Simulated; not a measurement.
# EuF2 (fluorite): which electronic and magnetic state is lowest

An exercise on one series of results from a longer session: the logs are not shown, and one member is left open.

Method: DFT PBE, scalar-relativistic, plane waves, PAW.

2 further runs of the same task are left out: 2 that didn't finish.

## The structure to begin with

It takes space group Fm-3m (No. 225, cubic). The conventional cell has a = 5.878 Å, b = 5.878 Å, c = 5.878 Å, α = 90.00°, β = 90.00°, γ = 90.00°. Eu (site symmetry m-3m) has 8 F at 2.55 Å as nearest neighbours. Around F (site symmetry -43m) lie 4 Eu at 2.55 Å.

As a file:

```
Eu F
1.0
     0.00000    2.93889    2.93889
     2.93889    0.00000    2.93889
     2.93889    2.93889    0.00000
Eu F
1 2
Direct
  0.00000 0.00000 0.00000
  0.25000 0.25000 0.25000
  0.75000 0.75000 0.75000
```

This cell comes from an earlier session at PBE: 16.922 Å³/atom at 0.00 GPa, on a 10×10×10 mesh, no gap, moments in the atoms' spheres Eu 6.75 μB.

The first run:

Input file input.yaml:

```yaml
crystal:
  lattice:
    - [0.0, 2.9388882645, 2.9388882645]
    - [2.9388882645, 0.0, 2.9388882645]
    - [2.9388882645, 2.9388882645, 0.0]
  atoms:
    - { symbol: Eu, position: [0.0, 0.0, 0.0] }
    - { symbol: F, position: [0.25, 0.25, 0.25] }
    - { symbol: F, position: [0.75, 0.75, 0.75] }
basis:
  ecutwfc: 420
  ecutrho_ratio: 4
kpoints:
  mp_grid: { grid: [10, 10, 10] }
hamiltonian:
  xc: pbe
scf:
  occupations: { method: gaussian, width: 0.05 }
output:
  forces: true
  stress: true
  eigenvalues: true
```

Run with:

```sh
dft run input.yaml --threads 2 --pin off --max-ram 2662MiB --backend cpu --events-out ev --progress --plain --runs-dir out
```

Among the steps run: No spin polarisation; Antiferromagnetic, doubled cell, propagation vector (0, 0, 1/2); Antiferromagnetic, doubled cell, propagation vector (0, 1/2, 1/2); Small parallel starting moments.

One table of the session follows, with a row left open; its other results are not shown here.

It belongs to the step «The magnetic starts side by side». 

```
                                                            start  from the base state (meV/atom)  pressure (GPa)
                                                    ferromagnetic                             0.0            0.00
                                             no spin polarisation                          2510.0           -3.99
  antiferromagnetic, doubled cell, propagation vector (0, 0, 1/2)                             0.2            0.00
antiferromagnetic, doubled cell, propagation vector (0, 1/2, 1/2)                               ?               ?
                                  small parallel starting moments                             0.0            0.00
```

**Question.** Estimate the row for antiferromagnetic, doubled cell, propagation vector (0, 1/2, 1/2).

**Answer.** from the base state (meV/atom): 0.3; pressure (GPa): 0.01. In the column «from the base state (meV/atom)» it lies between antiferromagnetic, doubled cell, propagation vector (0, 0, 1/2) (0.2) and no spin polarisation (2510.0).

Propagation vectors are in units of the typed cell's reciprocal vectors.

To keep in mind: Only a few orders and starts were tried, so a lower state isn't excluded. No U or exact exchange acts on the open f shell of Eu, so the metal found here may be the functional's error. Warnings in the runs' records: given moment on shells.

Time and hardware: 5 of the runs behind this (PBE single point; inputs of 3 to 6 atoms) took 2.3 to 21 s of wall time each (median 6.5 s), on 2 threads of AMD EPYC 7R43 (Zen 3). The hosts were shared with other jobs. The program was a development build.
